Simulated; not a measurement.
Relaxing an invented B₅C₂ structure

All numbers below come from an electronic-structure code, DFT PBE, scalar-relativistic, plane waves, PAW. Cutoff 420 eV, Gaussian smearing, Γ-centred meshes. Cell and atoms relax first on a coarse mesh, the cell is then made exact in the group found at 0.06 to 0.08 Å, and last on a converged mesh; the steps can't lower the symmetry of their start. No spin polarisation.

The guess for B₅C₂ was proposed by analogy with related compounds (C2/m, No. 12). Its size is a guess.

```xyz
14
Lattice="4.2125 -2.8573 0.0000 4.2125 2.8573 0.0000 -2.2690 0.0000 4.5536" Properties=species:S:1:pos:R:3 pbc="T T T"
B     4.2481   -1.4087    0.8925
B     1.9081   -1.4087    3.6611
B     1.9081    1.4087    3.6611
B     4.2481    1.4087    0.8925
B     6.9782    0.8915    0.0546
B    -0.8221   -0.8915    4.4990
B     6.9782   -0.8915    0.0546
B    -0.8221    0.8915    4.4990
B     5.2082    0.0000    3.1420
B     0.9479    0.0000    1.4116
C     3.8244    0.0000    1.9626
C     2.3317    0.0000    2.5910
C     7.5866    0.0000    1.4799
C    -1.4305    0.0000    3.0737
```

The zero of energy is the elements' standard structures at the same level; no fitted shifts are applied.

Task: Which structure results?

Result: The symmetry stays C2/m (No. 12). The volume per atom shrinks by 11.9 %, from 7.8 to 6.9 Å³. The shortest distance goes from 1.62 Å (C–C) to 1.53 Å (C–C). Conventional cell: a = 8.198 Å, b = 5.520 Å, c = 4.755 Å, β = 116.1°. B on a site of symmetry 1 has 2 C at 1.60–1.69 Å and 4 B at 1.74–1.84 Å; B on a second site of symmetry 1 has 5 B at 1.64–1.78 Å and 1 C at 1.81 Å; B on a site of symmetry m is surrounded by 1 C at 1.62 Å, 2 B at 1.70 Å, 1 C at 1.76 Å and 2 B at 1.84 Å; around C on its first site lie 3 B at 1.60–1.62 Å and 1 C at 1.78 Å; C on its second site has 1 C at 1.53 Å and 5 B at 1.69–1.81 Å.

```
CELL_PARAMETERS angstrom
4.09921 -2.76023 0.00000
4.09921 2.76023 0.00000
-2.09369 0.00000 4.26885
ATOMIC_POSITIONS crystal
B 0.79429 0.31558 0.21353
B 0.68442 0.20571 0.78647
B 0.20571 0.68442 0.78647
B 0.31558 0.79429 0.21353
B 0.67079 0.99345 0.00637
B 0.32921 0.00655 0.99363
B 0.99345 0.67079 0.00637
B 0.00655 0.32921 0.99363
B 0.79042 0.79042 0.67679
B 0.20958 0.20958 0.32321
C 0.57905 0.57905 0.41845
C 0.42095 0.42095 0.58155
C 0.99944 0.99944 0.33844
C 0.00056 0.00056 0.66156
```

Task: How does it come out in energy, and is it a metal?

Result: The formation energy is +0.030 eV/atom and the gap on the 6×6×6 mesh of the 14-atom cell is 2.53 eV.

It can't be a ground state, since the elements alone are lower.

The last run used Gaussian smearing of 0.02 eV. Kohn–Sham gaps at this level usually fall short of measured ones. The reference form of C is held partly by dispersion forces, which this level lacks. A later test with randomly moved atoms came back to the same energy, though modes that don't fit the test's cell weren't probed.

Timing: of two of the runs behind this (PBE cell relaxation; inputs of 14 atoms), the shorter needed 22 s of wall time and the longer 26 s, on one thread of Intel Xeon 6975P-C (Granite Rapids). Launch command: `dft run input.yaml --threads 1 --pin off --max-ram 2560MiB --backend cpu --events-out ev --progress --plain --runs-dir out`. The hosts were shared, so the times are rough. The program was a development build.
